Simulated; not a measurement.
GaSb (zincblende), relaxed with r2SCAN. It is cubic, F-43m (No. 216); a = 6.132 Å in the conventional setting, 28.82 Å³ an atom. Around Ga lie 4 Sb at 2.66 Å; around Sb lie 4 Ga at 2.66 Å.

The axes x, y and z are those of this cell:
```xyz
2
Lattice="0.0000 3.0659 3.0659 3.0659 0.0000 3.0659 3.0659 3.0659 0.0000" Properties=species:S:1:pos:R:3 pbc="T T T"
Ga    0.0000    0.0000    0.0000
Sb    1.5329    1.5329    1.5329
```

Unstrained: The r2SCAN gap is direct at Γ: 0.414 eV. The HSE06 gap is direct at Γ: 0.772 eV. Meshes: r2SCAN 8×8×8, HSE06 6×6×6. Strains are changes of length per length. After each strain the atoms were relaxed again with r2SCAN within the symmetry that the strain leaves, so tilts or polar shifts that break it weren't tested; points keep the names that they have in the unstrained zone. Calculated for a static, non-magnetic cell.

Problem. Estimate what uniaxial -2.66 % along [111], other directions held does to the gap.

Solution. r2SCAN: the gap goes from 0.414 to 0.350 eV (-0.064 eV); it turns from direct (Γ) to indirect (Γ → L [(-1/2, -1/2, -1/2)]); with r2SCAN the top three valence levels at Γ, degenerate before, become 1+2 from the top over 202 meV. HSE06: the gap goes from 0.772 to 0.674 eV (-0.098 eV); it turns from direct (Γ) to indirect (Γ → L [(-1/2, -1/2, -1/2)]). The r2SCAN energy rises by 7.4 meV an atom.

Problem. Apply uniaxial +4.04 % along z, other directions held. How far does the gap move, against the unstrained cell?

Solution. r2SCAN: the gap goes from 0.414 to 0.025 eV (-0.389 eV); so small a gap is at the limit of these settings; with r2SCAN the top three valence levels at Γ, degenerate before, become 2+1 from the top over 246 meV. HSE06: the gap goes from 0.772 to 0.354 eV (-0.418 eV). The r2SCAN energy rises by 12.2 meV an atom.

Problem. Apply epitaxial -0.49 % in the xy plane, free normal strain +0.39 %. How far does the gap move, against the unstrained cell?

Solution. r2SCAN: the gap goes from 0.414 to 0.440 eV (+0.026 eV); with r2SCAN the top three valence levels at Γ, degenerate before, become 2+1 from the top over 55 meV. HSE06: the gap goes from 0.772 to 0.801 eV (+0.029 eV). The r2SCAN energy rises by 0.4 meV an atom.

No spin-orbit coupling is included; it can move band edges with weight on the heavy atoms by tenths of an eV.

The meshes of the hybrids are coarse, so their gaps aren't converged to the digits shown.

The splittings at Γ are without spin-orbit coupling, which regroups them where it is of like size or larger.

Wall-clock times with 2 atoms in the input: r2SCAN single point (4 runs), 2.6 to 6.8 s each; HSE06 single point (4 runs), 38 to 56 s each. They ran on 4 threads of Arm Neoverse V2 (where recorded). The times give a sense of scale, and aren't a controlled comparison. Some hosts were shared, and the program was a development build.
